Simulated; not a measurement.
## Relaxation: SnO

Run with:

```bash
dft run input.yaml --threads 2 --pin off --max-ram 3584MiB --backend cpu --events-out ev --progress --plain --runs-dir out
```

input.yaml:

```yaml
crystal:
  lattice:
    - [2.44963826, 2.82256435, 0.01533959]
    - [2.48293132, -2.85166671, 0.00633759]
    - [-0.04821014, -0.01750064, -10.98945042]
  atoms:
    - { symbol: Sn, position: [0.019661, 0.016, 0.9803] }
    - { symbol: Sn, position: [0.040263, 0.95791, 0.494129] }
    - { symbol: Sn, position: [0.502146, 0.531558, 0.740535] }
    - { symbol: Sn, position: [0.568288, 0.450853, 0.234158] }
    - { symbol: O, position: [0.434359, 0.965474, 0.643006] }
    - { symbol: O, position: [0.627721, 0.099257, 0.121329] }
    - { symbol: O, position: [0.055623, 0.527549, 0.635303] }
    - { symbol: O, position: [0.911138, 0.445238, 0.123445] }
kpoints:
  mp_grid: { grid: [5, 5, 2], shift: [0.0, 0.5, 0.0] }
magnetization:
  spin_polarized: false
scf:
  occupations: { method: fermi_dirac }
  lower_state_search: "off"
hamiltonian:
  pseudopotentials: { kind: paw }
  xc: r2scan
basis:
  ecutwfc: 500
  fft_grid_basis: typed
relax:
  max_steps: 80
  cell: { p_target: 0.0 }
  f_tol: 0.03
output:
  forces: true
  stress: true
  eigenvalues: true
  bader: false
  populations: true
  elf: true
  write_potential: true
  volumetric_format: npy
  dos:
    e_range: [-12, 8]
    de: 0.05
    projected: { site_lists: { O: [O], Sn: [Sn] } }
  write_density: true
checkpoint:
  read: saved_state
```

Origin of the cell: a known structure type with other elements, at an estimated volume, so it need not be a known compound.

The smearing width isn't typed, so it takes its default of 0.1 eV.

The saved state is a converged single point of the same cell.

Steps («new basis» is an SCF on plane waves selected anew at the same cell):

```json
{"step": "1", "ΔF (meV/atom)": "0.0", "max force component (eV/Å)": "11.751", "P (GPa)": "13.03", "volume (Å³)": "153.78", "SCF iterations": "6", "step was": "accepted"}
{"step": "2", "ΔF (meV/atom)": "-596.9", "max force component (eV/Å)": "8.821", "P (GPa)": "3.93", "volume (Å³)": "152.57", "SCF iterations": "10", "step was": "accepted"}
{"step": "3", "ΔF (meV/atom)": "-1075.9", "max force component (eV/Å)": "3.723", "P (GPa)": "0.40", "volume (Å³)": "150.15", "SCF iterations": "9", "step was": "accepted"}
{"step": "4", "ΔF (meV/atom)": "-1235.3", "max force component (eV/Å)": "0.949", "P (GPa)": "2.25", "volume (Å³)": "148.63", "SCF iterations": "8", "step was": "accepted"}
{"step": "5", "ΔF (meV/atom)": "-1264.4", "max force component (eV/Å)": "0.257", "P (GPa)": "0.70", "volume (Å³)": "141.87", "SCF iterations": "8", "step was": "accepted"}
{"step": "6", "ΔF (meV/atom)": "-1267.8", "max force component (eV/Å)": "0.108", "P (GPa)": "-0.40", "volume (Å³)": "143.75", "SCF iterations": "7", "step was": "accepted"}
{"step": "7", "ΔF (meV/atom)": "-1268.3", "max force component (eV/Å)": "0.015", "P (GPa)": "0.01", "volume (Å³)": "143.07", "SCF iterations": "6", "step was": "accepted"}
{"step": "8", "ΔF (meV/atom)": "-1268.3", "max force component (eV/Å)": "0.003", "P (GPa)": "0.00", "volume (Å³)": "143.07", "SCF iterations": "6", "step was": "accepted"}
{"step": "9", "ΔF (meV/atom)": "-1268.3", "max force component (eV/Å)": "0.000", "P (GPa)": "0.00", "volume (Å³)": "143.06", "SCF iterations": "7", "step was": "accepted"}
{"step": "10", "ΔF (meV/atom)": "-1268.1", "max force component (eV/Å)": "0.000", "P (GPa)": "0.02", "volume (Å³)": "143.06", "SCF iterations": "6", "step was": "new basis"}
{"step": "11", "ΔF (meV/atom)": "-1268.1", "max force component (eV/Å)": "0.001", "P (GPa)": "0.00", "volume (Å³)": "143.04", "SCF iterations": "6", "step was": "accepted"}
{"step": "12", "ΔF (meV/atom)": "-1268.1", "max force component (eV/Å)": "0.001", "P (GPa)": "0.00", "volume (Å³)": "143.04", "SCF iterations": "4", "step was": "new basis"}
```

Step 1, with forces in eV/Å:

```xyz
8
Lattice="2.450 2.823 0.015 2.483 -2.852 0.006 -0.048 -0.018 -10.989" Properties=species:S:1:pos:R:3:forces:R:3 pbc="T T T" step=1
Sn    0.041   -0.007  -10.773   -0.158    0.672    0.517
Sn    2.453   -2.627   -5.424    0.250    0.149   -2.706
Sn    2.514   -0.111   -8.127   -0.257    2.017    0.096
Sn    2.500    0.314   -2.562   -1.597   -8.089   -9.166
O     3.430   -1.538   -7.054    5.853   -1.167    0.708
O     1.778    1.487   -1.323  -10.070    3.396    3.225
O     1.415   -1.359   -6.977   -5.772   -0.956    1.741
O     3.332    1.300   -1.340   11.751    3.977    5.586
```

Step 2, with forces in eV/Å:

```xyz
8
Lattice="2.493 2.783 0.020 2.546 -2.828 -0.002 -0.040 -0.042 -10.794" Properties=species:S:1:pos:R:3:forces:R:3 pbc="T T T" step=2
Sn    0.018    0.010  -10.544   -0.096    0.110   -2.152
Sn    2.541   -2.643   -5.506    0.112   -0.373   -1.123
Sn    2.545   -0.125   -7.912   -0.197    0.960   -0.940
Sn    2.577    0.215   -2.591   -0.368   -2.696   -1.037
O     3.713   -1.525   -6.918    1.064   -0.006    1.015
O     1.729    1.442   -1.274   -8.434    1.178    1.301
O     1.275   -1.369   -6.796   -0.901   -0.518    0.994
O     3.484    1.324   -1.283    8.821    1.345    1.941
```

Step 3, with forces in eV/Å:

```xyz
8
Lattice="2.548 2.727 0.030 2.607 -2.776 -0.015 -0.039 -0.087 -10.589" Properties=species:S:1:pos:R:3:forces:R:3 pbc="T T T" step=3
Sn   -0.006    0.011  -10.459    0.116   -0.115   -2.977
Sn    2.629   -2.688   -5.522   -0.198   -0.491    0.557
Sn    2.570   -0.102   -7.745    0.102    0.225   -1.393
Sn    2.663    0.114   -2.491   -0.181   -0.711    1.612
O     3.903   -1.493   -6.760   -0.607    0.605    0.771
O     1.565    1.384   -1.211   -3.705    0.334    0.542
O     1.228   -1.387   -6.621    0.749   -0.301    0.131
O     3.753    1.340   -1.216    3.723    0.454    0.757
```

Step 4, with forces in eV/Å:

```xyz
8
Lattice="2.604 2.675 0.041 2.670 -2.729 -0.025 -0.043 -0.126 -10.430" Properties=species:S:1:pos:R:3:forces:R:3 pbc="T T T" step=4
Sn   -0.001    0.004  -10.482    0.199   -0.476    0.579
Sn    2.700   -2.718   -5.447   -0.300   -0.241    0.576
Sn    2.613   -0.088   -7.670    0.190   -0.006   -0.949
Sn    2.722    0.028   -2.358   -0.055   -0.046    0.157
O     4.015   -1.466   -6.628   -0.776    0.492    0.519
O     1.448    1.354   -1.164   -0.732    0.292   -0.450
O     1.250   -1.404   -6.507    0.928   -0.222   -0.114
O     3.977    1.339   -1.144    0.545    0.206   -0.319
```

Step 5, with forces in eV/Å:

```xyz
8
Lattice="2.635 2.655 0.005 2.702 -2.710 -0.024 0.034 -0.055 -9.911" Properties=species:S:1:pos:R:3:forces:R:3 pbc="T T T" step=5
Sn    0.077    0.002   -9.962    0.086   -0.196    0.073
Sn    2.796   -2.648   -5.028   -0.122   -0.141   -0.061
Sn    2.731    0.014   -7.323    0.040   -0.024   -0.072
Sn    2.718   -0.001   -2.380    0.007   -0.005    0.234
O     4.106   -1.354   -6.215   -0.179    0.134    0.149
O     1.395    1.339   -1.211   -0.222    0.093   -0.182
O     1.400   -1.317   -6.139    0.257   -0.015   -0.019
O     4.030    1.310   -1.191    0.133    0.154   -0.122
```

Step 6, with forces in eV/Å:

```xyz
8
Lattice="2.669 2.673 0.008 2.730 -2.723 0.005 -0.037 -0.007 -9.870" Properties=species:S:1:pos:R:3:forces:R:3 pbc="T T T" step=6
Sn    0.006    0.065   -9.925    0.013   -0.022   -0.072
Sn    2.758   -2.688   -4.984   -0.017    0.001    0.051
Sn    2.727    0.011   -7.275    0.009    0.004    0.108
Sn    2.750    0.047   -2.338   -0.005   -0.013   -0.054
O     4.091   -1.354   -6.141    0.012    0.049   -0.065
O     1.382    1.405   -1.218    0.005    0.023    0.065
O     1.392   -1.326   -6.106   -0.002   -0.021   -0.096
O     4.083    1.382   -1.175   -0.015   -0.021    0.064
```

Step 7, with forces in eV/Å:

```xyz
8
Lattice="2.670 2.676 -0.004 2.712 -2.708 -0.002 0.005 0.002 -9.876" Properties=species:S:1:pos:R:3:forces:R:3 pbc="T T T" step=7
Sn    0.058    0.057   -9.929   -0.001    0.000    0.014
Sn    2.768   -2.649   -4.992   -0.002   -0.001   -0.010
Sn    2.744    0.042   -7.289    0.003    0.000   -0.010
Sn    2.741    0.037   -2.352    0.000    0.003    0.015
O     4.102   -1.311   -6.155   -0.002   -0.007    0.012
O     1.386    1.392   -1.214    0.000   -0.008   -0.014
O     1.411   -1.296   -6.127    0.001    0.004    0.007
O     4.077    1.375   -1.193    0.002    0.008   -0.015
```

Step 12, with forces in eV/Å:

```xyz
8
Lattice="2.688 2.691 -0.001 2.696 -2.694 -0.001 -0.004 0.000 -9.868" Properties=species:S:1:pos:R:3:forces:R:3 pbc="T T T" step=12
Sn    0.047    0.055   -9.920    0.000    0.000    0.000
Sn    2.745   -2.638   -4.987    0.000    0.000    0.000
Sn    2.740    0.054   -7.282    0.000    0.000    0.000
Sn    2.743    0.054   -2.348    0.000    0.000    0.001
O     4.089   -1.293   -6.137    0.000    0.000    0.000
O     1.395    1.401   -1.202    0.000    0.000    0.000
O     1.397   -1.291   -6.132    0.000    0.000    0.000
O     4.087    1.399   -1.199    0.000    0.000    0.000
```

```
Free energy lowered by  : 1268.1 meV/atom
Volume change           : -6.98 %
Final pressure          : 0.00 GPa
Relaxation steps listed : 12
Gap on the mesh         : 0.77 eV
```

Caveats: the given cell is far from equilibrium, with atoms too close or a volume far off.

It ran for 6 min on 2 threads of Arm Neoverse V2, on a shared host, peak memory 0.71 GiB, from a saved density.
